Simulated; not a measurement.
MgS in the rocksalt structure, relaxed with r2SCAN, was run in a plane-wave code under altered settings. All numbers are computed, without spin polarisation but where a row says otherwise.

```yaml
crystal:
  lattice:
    - [0.00000, 2.60152, 2.60152]
    - [2.60152, 0.00000, 2.60152]
    - [2.60152, 2.60152, 0.00000]
  atoms:
    - { symbol: Mg, position: [0.00000, 0.00000, 0.00000] }
    - { symbol: S, position: [0.50000, 0.50000, 0.50000] }
```

The base run's other keys:
```yaml
kpoints:
  mp_grid: { grid: [6, 6, 6] }
hamiltonian:
  xc: r2scan
scf:
  occupations: { method: fixed }
  n_extra_bands: 4
```

It takes 6 iterations with 893 plane waves at 500 eV and 16 k points, and leaves a mean stress of +0.02 GPa. The gap over this mesh is 3.461 eV.

Outcomes, with energy and stress as changes against the base:

| setting | outcome | ΔF (meV/atom) | Δ mean stress (GPa) | gap on the mesh (eV) | iterations |
| --- | --- | --- | --- | --- | --- |
| scf.mixing.beta: 1.9 | refused | – | – | – | – |
| basis.ecutwfc: 500 | converged | 0.0 | 0.00 | 3.461 | 6 |
| basis.ecutwfc: 350 | converged, warned | +2.8 | 0.00 | 3.462 | 6 |
| kpoints.mp_grid.grid: [4, 4, 4] | converged | +18.8 | +0.32 | 3.444 | 6 |
| scf.occupations: cold 0.001 | converged | 0.0 | 0.00 | 3.461 | 6 |
| scf.occupations: methfessel_paxton 0.001 | converged | 0.0 | 0.00 | 3.461 | 6 |
| scf.n_extra_bands: 0 | converged | 0.0 | 0.00 | 3.461 | 6 |
| scf.mixing.beta: 0.05 | converged | 0.0 | 0.00 | 3.461 | 9 |
| scf.occupations: cold 0.05 | converged | 0.0 | 0.00 | 3.461 | 6 |
| scf.occupations: gaussian 1.5 | converged | -3.4 | +0.11 | 3.469 | 6 |
| scf.occupations: gaussian 0.5 | converged | 0.0 | 0.00 | 3.461 | 6 |
| hamiltonian.xc: lda (cutoff then 420 eV) | converged | – | -3.27 | 2.558 | 6 |

A dash marks a value that wasn't obtained or can't be compared. Stress is positive in compression.

- scf.mixing.beta: 1.9. It is rejected at once. Error: invalid value for `scf.mixing.beta`: must be finite and in (0, 1]; got 1.9
- basis.ecutwfc: 350. 531 plane waves in place of 893. The free energy moves by +2.8 meV an atom, the mean stress by 0.00 GPa and the gap on the mesh by +0.001 eV (to 3.462). The basis is too small: these are errors of the cutoff. Warned: cutoff below recommended.
- kpoints.mp_grid.grid: [4, 4, 4]. The free energy moves by +18.8 meV an atom, the mean stress by +0.32 GPa and the gap on the mesh by -0.017 eV (to 3.444). The mesh is too coarse.
- scf.occupations: gaussian 1.5. The free energy moves by -3.4 meV an atom, the mean stress by +0.11 GPa and the gap on the mesh by +0.007 eV (to 3.469). The term −TS is -24 meV an atom. A width of 1.5 eV moves electrons across a gap of 3.46 eV: this is no longer the ground state.
- hamiltonian.xc: lda. The cutoff follows the functional, from 500 to 420 eV. The mean stress moves by -3.27 GPa and the gap on the mesh by -0.904 eV (to 2.558). It's another functional on the same cell, so totals aren't comparable.

Within 1 meV an atom, 0.1 GPa and 0.005 eV of the base stay: basis.ecutwfc: 500; scf.occupations: cold 0.001; scf.occupations: methfessel_paxton 0.001; scf.n_extra_bands: 0; scf.mixing.beta: 0.05; scf.occupations: cold 0.05; scf.occupations: gaussian 0.5.

Timing: 12 of the runs behind this (inputs of 2 atoms) took 0.21 to 0.48 s of wall time each (median 0.42 s), on 4 threads (processor not recorded). Of these: r2SCAN single point, 0.48 s. Launch command: `dft run input.yaml --threads 4 --pin off --max-ram 3686MiB --backend cpu --events-out ev --progress --plain --runs-dir out`. The program was a development build.
